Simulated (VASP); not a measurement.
Input of a VASP 6.6.1 run:

Contents of INCAR:

```
ALGO = Fast
DIPOL = 0.5 0.5 0.500
EDIFF = 1E-7
ENCUT = 520
GGA = PE
IDIPOL = 3
ISIF = 2
ISMEAR = 0
IVDW = 12
LASPH = True
LCHARG = False
LDIPOL = True
LREAL = False
LWAVE = False
NBANDS = 32
NELM = 100
PREC = Accurate
SIGMA = 0.02
```

The input KPOINTS:

```
k-points
0
Gamma
  9 9 1
```

File POSCAR:

```
Bi2Se3
1.0
    4.1243401375      0.0000000000      0.0000000000
   -2.0621700688      3.5717833329      0.0000000000
    0.0000000000      0.0000000000     39.9783334071
Se Bi
3 2
Direct
    0.0000000000      0.0000000000      0.4120030193
    0.6666666667      0.3333333333      0.5000000000
    0.3333333333      0.6666666667      0.5879969807
    0.3333333333      0.6666666667      0.4515270371
    0.0000000000      0.0000000000      0.5484729629
```

Potentials or basis: VASP PAW PBE potentials, release 64 (Se, Bi_d).

Run with:

```console
$ cat potpaw_PBE.64/Se/POTCAR potpaw_PBE.64/Bi_d/POTCAR > POTCAR
$ mpirun -np 1 vasp_std > vasp.out
```

(1) Predict the band gap on the k mesh.

(2) Predict the dispersion energy per atom.

Answers

(1) 0.95 eV, indirect (least direct gap 1.30 eV).

(2) -0.319 eV.

Caveat: spin-orbit coupling is left out, which as a rule narrows the gap of such compounds by several tenths of an eV.

Cost: the PBE+D3(BJ) single point behind this (5 atoms in its input) took 4.9 min (wall time) on one MPI rank of Intel Xeon Platinum 8488C (Sapphire Rapids). The host was shared with other jobs, which can slow a run.
